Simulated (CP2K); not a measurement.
# TiSe (Pm-3m) in CP2K: a series of runs, part 2 of 2

CP2K 2026.2. Earlier steps stand in the parts before.

## 3. Single point, PBE+U

Contents of tise_scf.inp:

```
&GLOBAL
  PROJECT tise_scf
  RUN_TYPE ENERGY_FORCE
  PRINT_LEVEL LOW
&END GLOBAL
&FORCE_EVAL
  METHOD QS
  STRESS_TENSOR ANALYTICAL
  &DFT
    BASIS_SET_FILE_NAME BASIS_MOLOPT
    POTENTIAL_FILE_NAME GTH_POTENTIALS
    PLUS_U_METHOD MULLIKEN
    &MGRID
      CUTOFF 450
      REL_CUTOFF 60
      NGRIDS 5
    &END MGRID
    &QS
      METHOD GPW
      EPS_DEFAULT 1.0E-10
    &END QS
    &KPOINTS
      SCHEME MONKHORST-PACK 6 6 6
      GAMMA_CENTERED T
      SYMMETRY T
      SYMMETRY_BACKEND SPGLIB
    &END KPOINTS
    &SCF
      SCF_GUESS ATOMIC
      EPS_SCF 1.0E-6
      MAX_SCF 100
      ADDED_MOS 13
      CHOLESKY OFF
      EPS_EIGVAL 1.0E-7
      &DIAGONALIZATION ON
        ALGORITHM STANDARD
      &END DIAGONALIZATION
      &MIXING ON
        METHOD BROYDEN_MIXING
        ALPHA 0.4
        BETA 1.5
        NBUFFER 8
      &END MIXING
      &SMEAR ON
        METHOD FERMI_DIRAC
        ELECTRONIC_TEMPERATURE [K] 580.226
      &END SMEAR
    &END SCF
    &XC
      &XC_FUNCTIONAL PBE
      &END XC_FUNCTIONAL
    &END XC
    &PRINT
      &KPOINTS ON
      &END KPOINTS
      &MULLIKEN ON
      &END MULLIKEN
      &MO ON
        ENERGIES T
        OCCUPATION_NUMBERS T
        &EACH
          QS_SCF 0
        &END EACH
        ADD_LAST NUMERIC
      &END MO
      &E_DENSITY_CUBE ON
        STRIDE 1
      &END E_DENSITY_CUBE
      &V_HARTREE_CUBE ON
        STRIDE 1
      &END V_HARTREE_CUBE
      &ELF_CUBE ON
        STRIDE 1
      &END ELF_CUBE
    &END PRINT
  &END DFT
  &SUBSYS
    &CELL
      ABC 3.2035900000 3.2035900000 3.2035900000
      ALPHA_BETA_GAMMA 90.0000000000 90.0000000000 90.0000000000
      PERIODIC XYZ
    &END CELL
    &COORD
      SCALED
      Ti  0.0000000000 0.0000000000 0.0000000000
      Se  0.5000000000 0.5000000000 0.5000000000
    &END COORD
    &KIND Ti
      BASIS_SET DZVP-MOLOPT-SR-GTH-q12
      POTENTIAL GTH-PBE-q12
      &DFT_PLUS_U
        L 2
        U_MINUS_J [eV] 2.0
      &END DFT_PLUS_U
    &END KIND
    &KIND Se
      BASIS_SET DZVP-MOLOPT-SR-GTH-q6
      POTENTIAL GTH-PBE-q6
    &END KIND
    &PRINT
      &ATOMIC_COORDINATES ON
      &END ATOMIC_COORDINATES
      &CELL ON
      &END CELL
    &END PRINT
  &END SUBSYS
  &PRINT
    &FORCES ON
    &END FORCES
    &STRESS_TENSOR ON
    &END STRESS_TENSOR
  &END PRINT
&END FORCE_EVAL
```

Potentials or basis: GTH_POTENTIALS Ti GTH-PBE-q12, Se GTH-PBE-q6; DZVP-MOLOPT-SR-GTH basis.

On the command line:

```bash
$ OMP_NUM_THREADS=1 cp2k.psmp -i tise_scf.inp -o tise_scf.out
```

tise_scf.out:

```text

 CP2K| version string:                                       CP2K version 2026.2
 CP2K| Input file name                                              tise_scf.inp

 GLOBAL| Force Environment number                                              1
 GLOBAL| Basis set file name                                        BASIS_MOLOPT
 GLOBAL| Potential file name                                      GTH_POTENTIALS
 GLOBAL| MM Potential file name                                     MM_POTENTIAL
 GLOBAL| Coordinate file name                                      __STD_INPUT__
 GLOBAL| Method name                                                        CP2K
 GLOBAL| Project name                                                   tise_scf
 GLOBAL| Run type                                                   ENERGY_FORCE
 GLOBAL| FFT library                                                       FFTW3
[... 8 lines left out ...]
 GLOBAL| CPU model name                                                  UNKNOWN

 CELL| Volume [angstrom^3]:                                            32.878409
 CELL| Vector a [angstrom]:       3.204     0.000     0.000   |a| =     3.203590
 CELL| Vector b [angstrom]:       0.000     3.204     0.000   |b| =     3.203590
 CELL| Vector c [angstrom]:       0.000     0.000     3.204   |c| =     3.203590
 CELL| Angle (b,c), alpha [degree]:                                    90.000000
 CELL| Angle (a,c), beta  [degree]:                                    90.000000
 CELL| Angle (a,b), gamma [degree]:                                    90.000000
 CELL| Numerically orthorhombic:                                             YES
 CELL| Periodicity                                                           XYZ

 CELL_REF| Volume [angstrom^3]:                                        32.878409
 CELL_REF| Vector a [angstrom     3.204     0.000     0.000   |a| =     3.203590
 CELL_REF| Vector b [angstrom     0.000     3.204     0.000   |b| =     3.203590
 CELL_REF| Vector c [angstrom     0.000     0.000     3.204   |c| =     3.203590
 CELL_REF| Angle (b,c), alpha [degree]:                                90.000000
 CELL_REF| Angle (a,c), beta  [degree]:                                90.000000
 CELL_REF| Angle (a,b), gamma [degree]:                                90.000000
 CELL_REF| Numerically orthorhombic:                                         YES
 CELL_REF| Periodicity                                                       XYZ

[... 9 lines left out ...]

  Total number of            - Atomic kinds:                                   2
                             - Atoms:                                          2
                             - Shell sets:                                     2
                             - Shells:                                        13
                             - Primitive Cartesian functions:                 10
                             - Cartesian basis functions:                     45
                             - Spherical basis functions:                     39

  Maximum angular momentum of- Orbital basis functions:                        3
                             - Local part of the GTH pseudopotential:          2
                             - Non-local part of the GTH pseudopotential:      4

 MODULE QUICKSTEP: ATOMIC COORDINATES IN ANGSTROM

   Atom Kind Element         X             Y             Z       Z(eff)     Mass
      1    1 Ti   22      0.000000      0.000000      0.000000  12.0000  47.8670
      2    2 Se   34      1.601795      1.601795      1.601795   6.0000  78.9600

 SCF PARAMETERS         Density guess:                                    ATOMIC
                        --------------------------------------------------------
                        max_scf:                                             100
                        max_scf_history:                                       0
                        max_diis:                                              4
[... 5 lines left out ...]
                        --------------------------------------------------------
                        level_shift [a.u.]:                             0.000000
                        added MOs                                        13    0
                        --------------------------------------------------------
                        Mixing method:                            BROYDEN_MIXING
[... 43 lines left out ...]

 Extrapolation method: initial_guess

 Number of electrons:                                                         18
 Number of occupied orbitals:                                                  9
 Number of molecular orbitals:                                                22

 Number of orbital functions:                                                 39
 Number of independent orbital functions:                                     39

 SCF WAVEFUNCTION OPTIMIZATION

  Step     Update method      Convergence         Total energy    Change
  ------------------------------------------------------------------------------
     1 NoMix/Diag. 0.40E+00     1.45171257       -68.0531693763 -6.81E+01
     2 Broy./Diag. 0.40E+00     0.16830399       -68.0117347185  4.14E-02
     3 Broy./Diag. 0.40E+00     0.05943180       -67.7208016027  2.91E-01
     4 Broy./Diag. 0.40E+00     0.01025998       -67.5820328586  1.39E-01
     5 Broy./Diag. 0.40E+00     0.00404326       -67.6347117483 -5.27E-02
     6 Broy./Diag. 0.40E+00     0.00198458       -67.6257385882  8.97E-03
     7 Broy./Diag. 0.40E+00     0.00046632       -67.6231001680  2.64E-03
     8 Broy./Diag. 0.40E+00     0.00007713       -67.6287607744 -5.66E-03
     9 Broy./Diag. 0.40E+00     0.00004450       -67.6285542330  2.07E-04
    10 Broy./Diag. 0.40E+00     0.00001012       -67.6285093508  4.49E-05
    11 Broy./Diag. 0.40E+00     0.00000237       -67.6285934590 -8.41E-05
    12 Broy./Diag. 0.40E+00     0.00000078       -67.6285689003  2.46E-05

  *** SCF run converged in    12 steps ***

  Electronic density on regular grids:        -17.9999999998        0.0000000002
  Core density on regular grids:               17.9999999985       -0.0000000015
  Total charge density on r-space grids:       -0.0000000014
  Total charge density g-space grids:          -0.0000000014

  Overlap energy of the core charge distribution:               0.00000000000002
  Self energy of the core charge distribution:               -126.81165252497559
  Core Hamiltonian energy:                                     31.84712216189262
  Hartree energy:                                              36.77607152860439
  Exchange-correlation energy:                                 -9.49423166744855
  Electronic entropic energy:                                  -0.00036071980008
  Fermi energy:                                                 0.42074295989398

  DFT+U energy:                                                 0.05448232083569

  Total energy:                                               -67.62856890027706
  Total energy (extrapolated to T->0):                        -67.62838854037702

 MO| EIGENVALUES AND OCCUPATION NUMBERS FOR K POINT 1
 MO|
 MO|  Index      Eigenvalue [a.u.]        Eigenvalue [eV]             Occupation
 MO|      1              -1.760551             -47.907018               2.000000
 MO|      2              -0.834126             -22.697718               2.000000
 MO|      3              -0.833925             -22.692251               2.000000
 MO|      4              -0.833917             -22.692049               2.000000
 MO|      5              -0.079479              -2.162738               2.000000
 MO|      6               0.209718               5.706712               2.000000
[... 378 lines left out ...]
 MO|     21               1.199670              32.644679               0.000000
 MO|     22               1.199671              32.644708               0.000000
 MO| Sum:                                                              19.999945
 MO| E(Fermi):            0.420743 a.u.         11.448998 eV

 [... the levels of further k-points ...]

 The electron density is written in Cube    file format to the file:

 tise_scf-ELECTRON_DENSITY-1_0.cube

 !-----------------------------------------------------------------------------!
                     Mulliken Population Analysis

 #  Atom  Element  Kind  Atomic population                           Net charge
       1     Ti       1         11.523104                              0.476896
       2     Se       2          6.476896                             -0.476896
 # Total charge                             18.000000                 -0.000000

 !-----------------------------------------------------------------------------!

               ----- ELF is computed on the real space grid -----

 ELF is written in Cube    file format to the file:

 tise_scf-ELF_S1-1_0.cube

 ENERGY| Total FORCE_EVAL ( QS ) energy [hartree]            -67.628564749481171

 FORCES| Atomic forces [hartree/bohr]
 FORCES|   Atom     x               y               z               |f|
 FORCES|      1  6.78067560E-10  6.78106124E-10  6.77867109E-10   1.17435401E-09
 FORCES|      2 -1.76791130E-12 -1.60615003E-12 -1.80470362E-12   2.99369061E-12
 FORCES| Sum     6.76299649E-10  6.76499974E-10  6.76062406E-10
 FORCES| Total atomic force                                       1.17136408E-09

 STRESS| Analytical stress tensor [bar]
 STRESS|                        x                   y                   z
 STRESS|      x        2.84836959451E+04  -5.66055526010E-05   1.94314589013E-03
 STRESS|      y       -5.66055526010E-05   2.84386446476E+04  -5.53534917157E-03
 STRESS|      z        1.94314589013E-03  -5.53534917157E-03   2.85298388040E+04
 STRESS| 1/3 Trace                                             2.84840597989E+04
 STRESS| Determinant                                           2.31102452125E+13

 STRESS| Eigenvectors and eigenvalues of the analytical stress tensor [bar]
 STRESS|                        1                   2                   3
 STRESS| Eigenvalues   2.84386446472E+04   2.84836959451E+04   2.85298388044E+04
 STRESS|      x           0.000001259025      0.999999999113      0.000042111594
 STRESS|      y           0.999999998157     -0.000001256469     -0.000060698533
 STRESS|      z           0.000060698480     -0.000042111670      0.999999997271
```

Hardware: 1 thread of Arm Neoverse V1, shared host.

What came out:

```yaml
Free_energy: -1840.2668 eV
Band_gap_on_the_k_mesh: none (metal or under the smearing width)
Mulliken_charges: Ti +0.48; Se -0.48 e
```

Caveat: Mulliken charges move with the basis; this program's U acts on Mulliken populations of all basis functions of the shell, so it isn't the U of plane-wave codes; energies scatter by some meV and the pressure isn't listed; the basis of atomic orbitals isn't converged, which shifts pressures, moduli and gaps; U without spin polarisation on a metal has little footing.
